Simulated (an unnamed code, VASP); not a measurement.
**Two plane-wave programs on B**

The input INCAR:

```
SYSTEM = B
ALGO = Normal
EDIFF = 1E-6
EDIFFG = -0.01
ENCUT = 600
GGA = CA
IBRION = 2
ISIF = 3
ISMEAR = -1
LASPH = .TRUE.
LCHARG = .FALSE.
LREAL = .FALSE.
LWAVE = .FALSE.
NELM = 100
NSW = 80
PREC = Accurate
SIGMA = 0.1
```

File KPOINTS:

```
k-points
0
G
  7 7 7
  0 0 0
```

POSCAR

```
B
1.0
    3.7428346132      0.0000000000      0.0000000000
    0.0000000000      3.7428346132      0.0000000000
    0.0000000000      0.0000000000      3.7428346132
B
8
Direct
    0.0000000000      0.0000000000      0.0000000000
    0.5000000000      0.5000000000      0.5000000000
    0.2500000000      0.0000000000      0.5000000000
    0.7500000000      0.0000000000      0.5000000000
    0.5000000000      0.2500000000      0.0000000000
    0.5000000000      0.7500000000      0.0000000000
    0.0000000000      0.5000000000      0.2500000000
    0.0000000000      0.5000000000      0.7500000000
```

Input for the unnamed code:

```yaml
crystal:
  lattice:
    - [3.7428346132, 0.0, 0.0]
    - [0.0, 3.7428346132, 0.0]
    - [0.0, 0.0, 3.7428346132]
  atoms:
    - { symbol: B, position: [0.0, 0.0, 0.0] }
    - { symbol: B, position: [0.5, 0.5, 0.5] }
    - { symbol: B, position: [0.25, 0.0, 0.5] }
    - { symbol: B, position: [0.75, 0.0, 0.5] }
    - { symbol: B, position: [0.5, 0.25, 0.0] }
    - { symbol: B, position: [0.5, 0.75, 0.0] }
    - { symbol: B, position: [0.0, 0.5, 0.25] }
    - { symbol: B, position: [0.0, 0.5, 0.75] }
hamiltonian:
  xc: lda
  pseudopotentials:
    kind: paw
    paw:
      B: "pseudopotentials/B.paw"
basis:
  ecutwfc: 420
  fft_grid_basis: typed
kpoints:
  mp_grid: { grid: [7, 7, 7], shift: [0, 0, 0] }
magnetization:
  spin_polarized: false
scf:
  occupations: { method: fermi_dirac, width: 0.1 }
relax:
  max_steps: 60
  f_tol: 0.01
  cell: {}
```

The cell was built by a generator and needn't be a form met in nature.

Alike in both runs: task relaxation of cell and atoms; functional LDA; k mesh 7 × 7 × 7; occupations fermi-dirac, width 0.1 eV; no spin polarisation.

|  | VASP | unnamed code |
| --- | --- | --- |
| version | VASP 6.6.1 | unnamed code |
| potentials or method | VASP PAW LDA potentials, release 64 (B) | plane waves (420 eV) with PAW, scalar-relativistic |
| plane-wave cutoff (eV) | 600 | 420 |
| valence electrons in the cell | 24 | 24 |

```csv
,VASP,unnamed code,unnamed code less VASP
relaxed volume (Å³/atom),5.95,5.94,-0.005
relaxed cell length with the largest relative difference (Å),3.624,3.623,-0.0010
energy change over the relaxation (meV/atom),-43,-43,-0.9
```

The unnamed code warned: «pseudo_functional_mismatch».
